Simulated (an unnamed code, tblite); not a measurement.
## A script for SiS₂ (GFN1-xTB)

These are simulated results from tblite 0.8.0, not measurements. The cell was built from a prototype and was relaxed with r2SCAN+rVV10 in plane waves (unnamed code). Not every such cell is a known phase. All runs are without spin polarisation.

It is trigonal, R-3m (No. 166); conventional cell a = 3.282 Å, c = 17.796 Å, 18.45 Å³ an atom. Si is surrounded by 6 S at 2.30 Å; S is surrounded by 3 Si at 2.30 Å.

tblite solves periodic systems at the zone centre alone, so the script builds a cluster of 3×3×1 conventional cells (81 atoms), which folds in a coarse mesh of k points.

The script, run.py:

```python
import json
from ase import Atoms
from ase.build import make_supercell
from ase.units import Bohr, GPa, Hartree
from tblite.interface import Calculator

atoms = Atoms(['Si', 'S', 'S'],
              cell=[[1.64106058, 0.94746677, 5.93189876], [-1.64106058, 0.94746677, 5.93189876], [0.0, -1.89493353, 5.93189876]],
              scaled_positions=[[0.0, 0.0, 0.0], [0.259632146, 0.259632146, 0.259632146], [0.740367854, 0.740367854, 0.740367854]],
              pbc=True)
cluster = make_supercell(atoms, [[3, -3, 0], [0, 3, -3], [1, 1, 1]])
calc = Calculator('GFN1-xTB', cluster.numbers, cluster.positions / Bohr, lattice=cluster.cell[:] / Bohr, periodic=cluster.pbc)
calc.set('temperature', 0.02 / Hartree)
calc.set('max-iter', 150)
res = calc.singlepoint()
levels = res.get('orbital-energies') * Hartree
nv = round(res.get('orbital-occupations').sum() / 2)
cells = len(cluster) // len(atoms)
out = {'energy_per_cell': res.get('energy') * Hartree / cells, 'homo': levels[nv - 1], 'lumo': levels[nv],
       'stress': (-res.get('virial') * Hartree / cluster.get_volume() / GPa).tolist(), 'charges': res.get('charges')[:len(atoms)].tolist(), 'electrons': 2 * nv / cells}
json.dump(out, open('results.json', 'w'))
for key, value in out.items():
    print(key, value)
```

Command: `python run.py`.

What it printed:

```
------------------------------------------------------------
  cycle        total energy    energy error   density error
------------------------------------------------------------
      1     -250.5181145221  -2.5045833E+02   5.9597217E-01
      2     -251.3806127792  -8.6249826E-01   3.8838162E-01
      3     -253.2518554774  -1.8712427E+00   2.6278163E-01
      4     -254.2850391291  -1.0331837E+00   2.8498751E-02
      5     -254.3044429892  -1.9403860E-02   2.6392166E-03
      6     -254.3045991067  -1.5611745E-04   9.6476488E-05
      7     -254.3045979682   1.1385048E-06   1.6163771E-04
      8     -254.3045988291  -8.6090739E-07   1.2518233E-04
      9     -254.3045993346  -5.0555457E-07   1.1592079E-06
------------------------------------------------------------

energy_per_cell -256.29557852838246
homo -12.9586426094782
lumo -8.157166400834827
stress [[3.414832236098135, -0.00045669045427047323, 1.205991515191265e-06], [-0.0004566904542706438, 3.414305089887714, 4.163182556582613e-06], [1.2059915152025146e-06, 4.163182556166352e-06, -4.63224313018211]]
charges [0.20487593629987233, -0.10242456070320402, -0.10242879100582528]
electrons 16.0
```

The cycle table is in hartree for the whole cluster, and the lines after it are in eV (the energy for one cell). The printed stress is in GPa and positive in compression, and the pressure is its mean diagonal.

GFN1-xTB gives a gap of 4.80 eV. On the same cell, plane-wave PBE (unnamed code, 10×10×10 k points and the special points) gives a gap of 1.20 eV and r2SCAN a gap of 1.54 eV; on shared hosts these took about 5.2 and 14 core-seconds on the 3-atom cell. Semilocal gaps usually lie below measured ones. xTB was fitted to molecules, so gaps, charges and pressures of solids can be far off, and the gap also depends on the size of the cluster.

The same script was run on cells scaled at fixed shape and fractional coordinates:

```tsv
volume (Å³/atom)	energy (meV/atom)	pressure (GPa, positive in compression)	gap (eV)
16.23	133.0	20.63	5.53
17.34	32.5	9.09	5.38
18.45	0.0	0.73	4.80
19.55	17.3	-5.45	4.32
20.66	71.7	-10.08	3.91
```

A Birch-Murnaghan fit puts the minimum at 18.56 Å³/atom, 0.6 % above the given cell, with a bulk modulus of 117 GPa at fixed shape.

xTB was fitted mostly to molecules, and a small cluster samples few k points, so gaps, pressures and kinks along a curve can be far from a solid's.
